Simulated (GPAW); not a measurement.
## TiO in GPAW: convergence with convergence criteria

TiO:

```
Ti O
1.0
     2.70834    0.00000    0.00000
     0.00000    2.70834    0.00000
     0.00000    0.00000    2.70834
Ti O
1 1
Cartesian
  0.0000 0.0000 0.0000
  1.3542 1.3542 1.3542
```

The cell comes from a database or a generator and needn't be the stable form of this composition.

```yaml
Program: GPAW 26.7.0
Task: convergence study
Functional: RPBE
Potentials_or_basis: the program's PAW data sets (release 1.2.1) made for this functional
Cutoff: 800 eV
Basis: pw
k_mesh: 10 × 10 × 10
Occupations: fermi-dirac, width 0.05 eV
Spin: no spin polarisation
```

These are the settings of the first run; the series varies convergence criteria, with any setting tied to it.

Hardware: 1 thread of Arm Neoverse V2, on a shared host.

Task: The values tried are density=0.001 energy=0.01 eigenstates=0.0001, default, density=1e-05 energy=1e-05, density=1e-05 forces=0.0001, density=1e-06 energy=1e-06 eigenstates=1e-10, loosest first. From which on does the pressure stay within 0.1 GPa of the tightest run that finished?

Result: From default on.

| convergence criteria | energy less the tightest run, at zero smearing (meV/atom) | pressure (GPa) | SCF cycles | CPU time (s) | peak memory (GiB) |
| --- | --- | --- | --- | --- | --- |
| density=0.001 energy=0.01 eigenstates=0.0001 | 0.00 | -7.23 | 6 | 11 | 0.16 |
| default | 0.00 | -7.50 | 9 | 16 | 0.15 |
| density=1e-05 energy=1e-05 | 0.00 | -7.50 | 10 | 16 | 0.16 |
| density=1e-05 forces=0.0001 | 0.00 | -7.50 | 11 | 19 | 0.16 |
| density=1e-06 energy=1e-06 eigenstates=1e-10 | 0.00 | -7.50 | 11 | 19 | 0.16 |

Against the tightest run, the energy stays within 1 meV/atom from density=0.001 energy=0.01 eigenstates=0.0001 on. The tightest run that finished is the yardstick and may itself not be fully converged.
